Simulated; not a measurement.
These are results of an electronic-structure code, DFT PBE, scalar-relativistic, plane waves, PAW, and for the lanthanide a 4f-in-core norm-conserving potential, not measurements. Settings: cutoff 690 eV, Γ-centred meshes spaced at most about 0.3 Å⁻¹, and about 0.25 Å⁻¹ or finer for metals (2π included), Gaussian smearing. No spin polarisation in the final relaxations.

Temperature and zero-point effects are left out.

Two relaxed structures of Tb2N:

A.

```
Tb N
1.0
     3.67060    0.00000    0.00000
     0.00000    3.67060    0.00000
     0.00000    0.00000   11.41840
Tb N
4 2
Direct
  0.00000 0.50000 0.11210
  0.00000 0.50000 0.61210
  0.50000 0.00000 0.38790
  0.50000 0.00000 0.88790
  0.00000 0.00000 0.00000
  0.50000 0.50000 0.50000
```

B.

```
Tb N
1.0
     3.53835    0.00000    0.00000
     0.00000    3.53835    0.00000
     0.00000    0.00000    4.82969
Tb N
2 1
Direct
  0.00000 0.00000 0.50000
  0.50000 0.50000 0.00000
  0.50000 0.50000 0.50000
```

Problem. Which is lower in energy, and by how much?

Solution. B is lower, by 83 meV/atom. A has space group P4_2/nmc (No. 137), 25.6 Å³/atom and no gap on its mesh; B has space group P4/mmm (No. 123), 20.2 Å³/atom and no gap. Counting N atoms around Tb (those within 1.25 times the shortest such distance or 1.15 times the sum of covalent radii, 1.27 where that leaves under three; a slash parts the counts of unlike sites), A has Tb 2 and B has Tb 2/4. The denser one is the lower, and pressure would at first widen the difference. In A, Tb is surrounded by 2 N at 2.24 Å, 8 Tb at 3.65–3.67 Å and 4 Tb at 4.08 Å; around N lie 4 Tb at 2.24 Å. In B, around Tb on its first site lie 4 N at 2.50 Å and 12 Tb at 3.48–3.54 Å; Tb on its second site has 2 N at 2.41 Å and 12 Tb at 3.48–3.54 Å; around N lie 6 Tb at 2.41–2.50 Å. Both come from invented guesses. A third cell relaxed alike, in P-3m1, lies 41 meV/atom below the lower of the two.

In P4/mmm an odd number of valence electrons (the lanthanide is held trivalent, its 4f shell in the core) allows no gap without spin; another valence of the lanthanide, a larger cell or a magnetic state could open one. A magnetic state wasn't ruled out in cells without spin, among them P4/mmm. With atoms moved at random, P4/mmm came back. Other cells relaxed within their symmetry can be saddle points.

The lanthanide is trivalent by construction, without f bands, f moments or other valences.

Timing: 3 of the runs behind this (PBE cell relaxation; inputs of 3 to 6 atoms) took 2.4 to 6.6 min of wall time each, on one thread of Intel Xeon at 2.5 GHz (Skylake/Cascade Lake). Launch command: `dft run input.yaml --threads 1 --pin off --max-ram 2560MiB --backend cpu --events-out ev --progress --plain --runs-dir out`. The hosts were shared, and the program was a development build.
